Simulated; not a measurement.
# Rb₂O (Fm-3m): G0W0 and the treatment of frequencies and band sums

```xyz
3
Lattice="0.0000 3.0330 3.0330 3.0330 0.0000 3.0330 3.0330 3.0330 0.0000" Properties=species:S:1:pos:R:3 pbc="T T T"
O     0.0000    0.0000    0.0000
Rb    1.5165    1.5165    1.5165
Rb    4.5495    4.5495    4.5495
```

Held fixed:

- orbitals: PBE
- datasets: soft PAW set, first generation
- k mesh: 4×4×4
- response cutoff: 200 eV
- wave cutoff: 420 eV
- spin-orbit coupling: off

The gap is read from k = (0, -0.5, -0.5) to Γ, linearised, between the Kohn-Sham band edges among the points solved. ε∞ is the electronic dielectric constant on this mesh. Runs with cut sums weigh the q → 0 term analytically. The completed-sum build treats it its own way, which on a coarse mesh shifts the gap as well.

```json
{"treatment": "contour deformation, sums cut at 359 empty bands", "KS gap (eV)": "2.73", "G0W0 gap (eV)": "3.81", "ε∞": "3.8"}
{"treatment": "plasmon pole fitted at 14.06i eV, sums cut at 359 empty bands", "KS gap (eV)": "2.73", "G0W0 gap (eV)": "3.65", "ε∞": "3.8"}
{"treatment": "contour deformation, 147 empty bands and completed sums (trial build, its own q → 0 term)", "KS gap (eV)": "2.73", "G0W0 gap (eV)": "4.21", "ε∞": "3.8"}
```

Farthest from contour deformation, sums cut at 359 empty bands in the G0W0 gap: contour deformation, 147 empty bands and completed sums (trial build, its own q → 0 term) (+0.40 eV). The nearest differs by 0.154 eV.

Soft PAW datasets can miss an all-electron G0W0 gap by more than 5 %. The cell is a model at fixed atoms and needn't be the relaxed known crystal. Points k are given in fractions of the reciprocal vectors. The mesh is coarse, so these are values at the stated settings, not converged ones. Band sums or response are cut, so the gap isn't at its basis limit. The gap is read on the mesh, and the crystal's band edges can lie off it.
